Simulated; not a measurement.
MnF2: input and output

Input file of the program:

```yaml
crystal:
  lattice:
    - [0.0, 2.507792, 2.507792]
    - [2.507792, 0.0, 2.507792]
    - [2.507792, 2.507792, 0.0]
  atoms:
    - { symbol: Mn, position: [0.0, 0.0, 0.0] }
    - { symbol: F, position: [0.25, 0.25, 0.25] }
    - { symbol: F, position: [0.75, 0.75, 0.75] }
  symmetry: { tolerance: 0.0003 }
kpoints:
  mp_grid: { grid: [12, 12, 12], shift: [0, 0, 0] }
  band_path:
    path:
      - [0.0, 0.0, 0.0]
      - [0.5, 0.0, 0.5]
      - [0.625, 0.25, 0.625]
      - [0.375, 0.375, 0.75]
      - [0.0, 0.0, 0.0]
      - [0.5, 0.5, 0.5]
      - [0.5, 0.25, 0.75]
      - [0.5, 0.0, 0.5]
    npoints: 20
magnetization:
  spin_polarized: false
scf:
  occupations: { method: fermi_dirac, width: 0.0186 }
  lower_state_search: "off"
  max_iter: 200
hamiltonian:
  pseudopotentials: { kind: paw }
  xc: r2scan
basis:
  ecutwfc: 500
  fft_grid_basis: typed
output:
  forces: true
  stress: true
  eigenvalues: true
  bader: true
  populations: true
  elf: true
  write_potential: true
  volumetric_format: npy
  dos:
    e_range: [-12, 8]
    de: 0.05
    projected: { site_lists: { F: [F], Mn: [Mn] } }
checkpoint:
  read: saved_state
```

Run as

```sh
dft run input.yaml --threads 1 --pin off --max-ram 2560MiB --backend cpu --events-out ev --progress --plain --runs-dir out
```

The saved state is an earlier solution for the same cell, perhaps on another mesh. 

Output (shortened):

```
Pseudopotentials: kind: paw
Pseudopotential: Mn, paw, valence charge 15, recommended cutoff 500 eV (meta_gga), Mn.paw
Pseudopotential: F, paw, valence charge 7, recommended cutoff 500 eV (meta_gga), F.paw
Functional definition: r2SCAN
  exchange = r2scan_x(k0 = k0, k1 = k1, a1 = a1)
  correlation = r2scan_c
Crystal: 3 atoms, lattice volume = 31.543 Å³
Basis set: ecut = 500 eV, 821 PW (Γ), exchange–correlation on 108×108×108 points (64 copies of the dense FFT grid, shifted against one another)
Bands: 19, of which v1, the nominal top of the filled ones, is band 15 counted from 1 (14 counted from 0)
Symmetry: 48 space group operations
Space group: Fm-3m (ITA 225), of the structure as read, at distance tolerance 9.5e-4 Å
k-points: 72 of 1728
Initial density: read from a saved state, or passed on in memory by an earlier SCF of this step, an earlier step, the calling program or the single point that the run made first
Functional: x = r2scan, c = r2scan; τ floored in thin density (d = 2e-4 eV/Å³)
Free energy (F): -5521.9765 eV
Harris-Foulkes:  -5521.9765 eV  (|F-HF|=2.13e-8)
Internal energy: -5521.9706 eV  (E = F + TS)
E sigma→0 (E₀):  -5521.9735 eV
Entropy (-TS):   -0.0059 eV (-1.965 meV/atom)
Fermi energy:    10.7514 eV
--- Per-component energies (eV) ---
  E_band       = -361.2697
  E_kinetic    = 718.9247
  E_local      = -3122.6091  (includes V_loc(G=0)·N_el)
  E_nonlocal   = 396.8916
  E_hartree    = 1233.2176
  E_xc         = -265.0696
  E_vxc        = -387.8817  (∫ρ·V_xc dr)
  E_paw        = -1720.3559  (= ΣΔE_a)
  E_vpaw       = -459.8236  (= ΣTr[D̂ρ^β])
  E_aug_tail   = 0.0021  (compensation charges beyond the density's cutoff)
  E_vtau       = 26.7872  (kinetic-family band-sum trace: ∫τ·v_τ [+ j·A + Jᵃ·Aᵃ] dr)
  E_ewald      = -2762.6262
  E_core_change = -0.3458  (= ΣΔE_core)
  E_smearing   = -0.0059  (= −TS)
--- Stress (GPa, compression-positive) ---
      -10.3397       0.0000       0.0000
        0.0000     -10.3397       0.0000
        0.0000       0.0000     -10.3397
  P = ⅓ Tr σ = -10.3397 GPa (-103.397 kbar)
--- Löwdin populations: 3 sites ---
  site symbol       q [e]
     0     Mn     13.8486
     1      F      7.5427
     2      F      7.5427
  spilling = 0.0023 (of n_electrons = 29.0000)
--- Bader charges: 3 sites ---
  site symbol  charge [e]  shift [e]
     0     Mn      1.4885     0.0006
     1      F     -0.7442     0.0003
     2      F     -0.7443     0.0003
```

Origin: a known structure type with other elements, at an estimated volume, so it need not be a known compound. Caveats: no spin polarisation, so a magnetic state may lie lower.

The run behind this (3 atoms in its input) needed 20 s of wall time on one thread (processor not recorded). The program was a development build.
